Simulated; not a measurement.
# LaBi: pressure against volume scale

All results are calculated. Periodic Kohn-Sham DFT of a crystal at fixed atoms, scaled to volume_scale times the given cell; pressure positive in compression, energy less spherical unpolarised free atoms, largest_vzz the field gradient of largest size among the nuclei.

The cell before it is scaled or strained (space group Fm-3m, No. 225):
```
CELL_PARAMETERS angstrom
0.00000 3.32980 3.32980
3.32980 0.00000 3.32980
3.32980 3.32980 0.00000
ATOMIC_POSITIONS crystal
La 0.00000 0.00000 0.00000
Bi 0.50000 0.50000 0.50000
```

Settings of every row: method frozen-core PAW; functional PBE; relativity scalar; k mesh 11x11x11; filling fermi-dirac; smearing width 0.05 eV; wave cutoff 420 eV; paw set soft_2.

Atom start moment: 0 on all atoms.

Limits: no spin-orbit coupling on heavy atoms; the cell comes from a prototype or a list of computed structures and needn't be the stable phase.

```csv
row,volume scale,V (Å³/atom),pressure (GPa)
1,0.9405,34.723,3.337
2,0.98,36.181,1.023
3,1,36.918,0.023
4,1.02,37.658,?
5,1.06,39.135,-2.413
```

Question: what pressure should row 4 give?

Worked fit of pressure. Take u = (V_r/V)^(2/3) − 1 with V_r = 36.549 Å³ an atom, which is twice the finite (Eulerian) strain; such expansions in the strain, on which the Birch-Murnaghan equation of state is built, carry the rest volume and the bulk modulus. The shown rows have u = 0.03476, 0.00677, -0.00667, -0.04455. Least squares give pressure = 0.5104 + 74.437 × u + 197.93 × u² GPa; a straight line predicts inner rows, each left out in turn, worse (root mean square 0.2 against 0.00072 GPa). All shown rows lie on it to the printed digit. The pressure vanishes at u = -0.0070, or V = 36.94 Å³ an atom, and there the bulk modulus at fixed shape and fractions is B = −V dP/dV = (2/3)(1 + u) dP/du = 47.4 GPa. The withheld row has u = -0.01973, so the fit gives 0.5104 + 74.437 × (-0.01973) + 197.93 × (-0.01973)² = -0.881 GPa.

The calculation gave -0.876 GPa. The fit lies 0.005 GPa (0.087 % of the column's range) below it; its largest miss of a shown row is 0.000 GPa.

Timing: 5 timed runs behind this (inputs of 2 atoms) needed 3.9 to 12 s of wall time each (median 4.5 s), on one thread of Intel Xeon 6975P-C (Granite Rapids). Launch command: `dft run input.yaml --threads 1 --pin off --max-ram 2048MiB --backend cpu --events-out ev --progress --plain --runs-dir out`. The hosts were shared, and the program was a development build.
